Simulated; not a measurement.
CaSe (rocksalt), relaxed with r2SCAN, was run in a PAW code under altered settings. All numbers are computed, without spin polarisation but where a row says otherwise.

```
Ca Se
1.0
     0.00000    2.96754    2.96754
     2.96754    0.00000    2.96754
     2.96754    2.96754    0.00000
Ca Se
1 1
Direct
  0.00000 0.00000 0.00000
  0.50000 0.50000 0.50000
```

The base run's other keys:
```yaml
kpoints:
  mp_grid: { grid: [4, 4, 4] }
hamiltonian:
  xc: hse06
scf:
  occupations: { method: fixed }
  n_extra_bands: 4
```

It takes 13 iterations with 965 plane waves at 420 eV and 8 k points, and leaves a mean stress of +0.27 GPa. The gap over this mesh is 3.000 eV. It ran on 4 threads of Intel(R) Xeon(R) 6975P-C (Granite Rapids), with other jobs on the host.

Outcomes, with energy and stress as changes against the base:
```
                                 setting            outcome  ΔF (meV/atom)  Δ mean stress (GPa)  gap on the mesh (eV)  iterations  wall time
   PBE hybrid, exx coeff 0.5, unscreened          converged              –                 -0.5                 5.385          16      5.2 s
  PBE hybrid, exx coeff 0.75, unscreened          converged              –                 -0.9                 7.112          17      5.2 s
PBE hybrid, exx coeff 1.5, omega 0.3 1/Å            refused              –                    –                     –           –     0.02 s
PBE hybrid, exx coeff 1.5, omega 0.1 1/Å            refused              –                    –                     –           –     0.02 s
   scf.convergence.dr2_threshold: 0.0001  converged, warned            0.0                  0.0                 3.000          12      4.5 s
                     scf.mixing.ndim: 30          converged            0.0                  0.0                 3.000          13      4.4 s
```
A dash marks a value that wasn't obtained or can't be compared. Stress is positive in compression. The base took 3.9 s.

- PBE hybrid, exx coeff 0.5, unscreened. That is 50 % exact exchange, at all ranges, against HSE06's 25 % screened at 0.208 1/Å. The mean stress moves by -0.5 GPa and the gap on the mesh by +2.386 eV (to 5.385). Totals of different functionals aren't comparable.
- PBE hybrid, exx coeff 0.75, unscreened. That is 75 % exact exchange, at all ranges, against HSE06's 25 % screened at 0.208 1/Å. The mean stress moves by -0.9 GPa and the gap on the mesh by +4.112 eV (to 7.112). Totals of different functionals aren't comparable.
- PBE hybrid, exx coeff 1.5, omega 0.3 1/Å. The input is refused before any iteration. Error: invalid value for `hamiltonian.xc.exx.coeff`: must be finite and in (0, 1]; got 1.5
- PBE hybrid, exx coeff 1.5, omega 0.1 1/Å. It is rejected at once. Error: invalid value for `hamiltonian.xc.exx.coeff`: must be finite and in (0, 1]; got 1.5
- scf.convergence.dr2_threshold: 0.0001. It converges in 12 iterations against the base's 13. Even so loose a threshold leaves the results unchanged here, which can't be counted on. Warned: force scf threshold loose.

Within 1 meV an atom, 0.1 GPa and 0.005 eV of the base stay: scf.convergence.dr2_threshold: 0.0001; scf.mixing.ndim: 30.

Spin-orbit coupling is left out.

The meshes of the hybrids are coarse, so their gaps aren't converged to the digits shown.
